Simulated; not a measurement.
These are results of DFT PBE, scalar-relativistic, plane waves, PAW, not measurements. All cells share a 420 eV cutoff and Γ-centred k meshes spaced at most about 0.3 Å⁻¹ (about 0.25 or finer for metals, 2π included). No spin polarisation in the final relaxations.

All energies are static (0 K, no zero-point motion). All come from trial cells, and lower structures may exist.

Question: Which of these relaxed structures of Al2In3Sb5 is the lowest in energy?
A. Space group Pmm2 (No. 25), orthorhombic, a = 5.780 Å, b = 15.542 Å, c = 3.098 Å. Around Al lie 4 In at 2.94–3.23 Å, 2 Sb at 2.95 Å and 2 Al at 3.10 Å; around In on a site of symmetry m lie 2 Al at 3.00–3.06 Å, 2 Sb at 3.09 Å, 2 In at 3.10 Å and 2 Sb at 3.81 Å; In on a site of symmetry mm2 has 2 Al at 2.94 Å, 2 Sb at 3.02 Å, 2 In at 3.10 Å, 2 Al at 3.23 Å and 2 Sb at 3.64 Å; Sb on a site of symmetry m is surrounded by 3 Sb at 2.95–3.10 Å, 2 In at 3.09 Å and 1 Sb at 3.37 Å; 2 more sites not described.
B. Space group Pmmm (No. 47), orthorhombic, a = 3.026 Å, b = 5.519 Å, c = 16.136 Å. Around Al lie 3 Al at 2.89–3.03 Å, 4 Sb at 3.11–3.21 Å and 1 In at 3.22 Å; around In on a site of symmetry mmm lie 2 In at 3.03 Å, 4 Sb at 3.20 Å and 2 In at 3.41 Å; around In on a site of symmetry mm2 lie 2 In at 3.03 Å, 4 Sb at 3.18–3.29 Å, 1 Al at 3.22 Å and 1 In at 3.41 Å; Sb on a site of symmetry mm2 is surrounded by 2 Sb at 3.03 Å, 4 In at 3.20–3.29 Å and 2 Sb at 3.23–3.37 Å; 2 more sites not described.

Answer: A. It has space group Pmm2 (No. 25); the next, B, with space group Pmmm (No. 47), lies 44 meV/atom higher. Counting Sb atoms around Al and In (those within 1.25 times the shortest such distance or 1.15 times the sum of covalent radii, 1.27 where that leaves under three; a plus sign parts nearer from farther groups; the shortest distance is added where it exceeds 1.18 times the sum of covalent radii), the lowest has Al 2, In 2+2 and the next has Al 4 from 3.1 Å, In 4. The lowest and the next both hold Sb–Sb chains. Even the lowest lies +0.09 eV/atom against the elements.

These runs have no spin–orbit coupling, which can matter for Sb. Cells relaxed within their symmetry can be saddle points. Some types were kept out of the candidates beforehand, so the set may lack a known form.

Of two of the runs behind this (PBE cell relaxation; inputs of 10 atoms), the shorter took 55 min of wall time and the longer 58 min, on one thread of Intel Xeon at 2.5 GHz (Skylake/Cascade Lake). Launch command: `dft run input.yaml --threads 1 --pin off --max-ram 2560MiB --backend cpu --events-out ev --progress --plain --runs-dir out`. The hosts were shared, and the program was a development build.
